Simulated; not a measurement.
The calculation used an electronic-structure code, DFT PBE, scalar-relativistic, plane waves, PAW. Settings: cutoff 420 eV, Γ-centred meshes spaced at most about 0.3 Å⁻¹, and about 0.25 Å⁻¹ or finer for metals (2π included), Gaussian smearing. No spin polarisation.

Temperature and zero-point effects are left out.

Two forms of Ti₂BiO₃ were relaxed alike.

A.

```
CELL_PARAMETERS angstrom
3.11442 0.00000 0.00000
-1.55721 2.69717 0.00000
0.00000 0.00000 12.14123
ATOMIC_POSITIONS crystal
Ti 0.66667 0.33333 0.10389
Ti 0.33333 0.66667 0.89611
Bi 0.00000 0.00000 0.50000
O 0.00000 0.00000 0.00000
O 0.66667 0.33333 0.82681
O 0.33333 0.66667 0.17319
```

B.

```
CELL_PARAMETERS angstrom
3.58057 0.00000 0.00000
0.00000 3.58057 0.00000
0.00000 0.00000 7.27700
ATOMIC_POSITIONS crystal
Ti 0.50000 0.00000 0.15111
Ti 0.00000 0.50000 0.84889
Bi 0.50000 0.50000 0.50000
O 0.00000 0.00000 0.19848
O 0.00000 0.00000 0.80152
O 0.50000 0.50000 0.00000
```

Task: Which form is favoured at zero pressure, and by what margin per atom?

Result: A is lower, by 13 meV/atom. A has space group P-3m1 (No. 164), 17.0 Å³/atom and no gap on its mesh; B has space group P-4m2 (No. 115), 15.5 Å³/atom and no gap. Counting O atoms around Bi and Ti (those within 1.25 times the shortest such distance or 1.15 times the sum of covalent radii; a plus sign parts nearer from farther groups; the shortest distance is added where it is long for a bond), A has Ti 3+3, Bi 6+6 from 4.4 Å and B has Ti 2+2, Bi 10 from 3.4 Å. In A, Ti has 3 O at 1.99 Å and 3 O at 2.20 Å; around Bi lie 6 Bi at 3.11 Å; O on a site of symmetry -3m is surrounded by 6 Ti at 2.20 Å; 1 more site not described. In B, around Ti lie 2 O at 1.82 Å, 2 O at 2.10 Å, 2 Bi at 3.11 Å and 2 O at 3.11 Å; Bi has 4 Ti at 3.11 Å and 8 O at 3.35 Å; O on a site of symmetry 2mm has 2 Ti at 1.82 Å, 5 O at 2.89–2.91 Å, 2 Ti at 3.11 Å and 4 Bi at 3.35 Å; 1 more site not described. Both come from invented guesses.

The k mesh leaves some 4 meV/atom of noise in the energy of each metallic cell. No dispersion correction is applied, so the spacing and binding between layers, chains or molecules are poorly described (P-3m1), and this can change margins and order among such cells. These runs have no spin–orbit coupling, which can matter for Bi. In such compounds of Ti a zero gap at this level may well be an artefact, since no Hubbard U is applied. In P-3m1, P-4m2 an odd number of electrons in the primitive cell allows no gap without spin; a larger cell or a magnetic state could open one. A magnetic state wasn't ruled out in cells without spin, among them P-3m1, P-4m2. Cells relaxed within their symmetry can be saddle points.
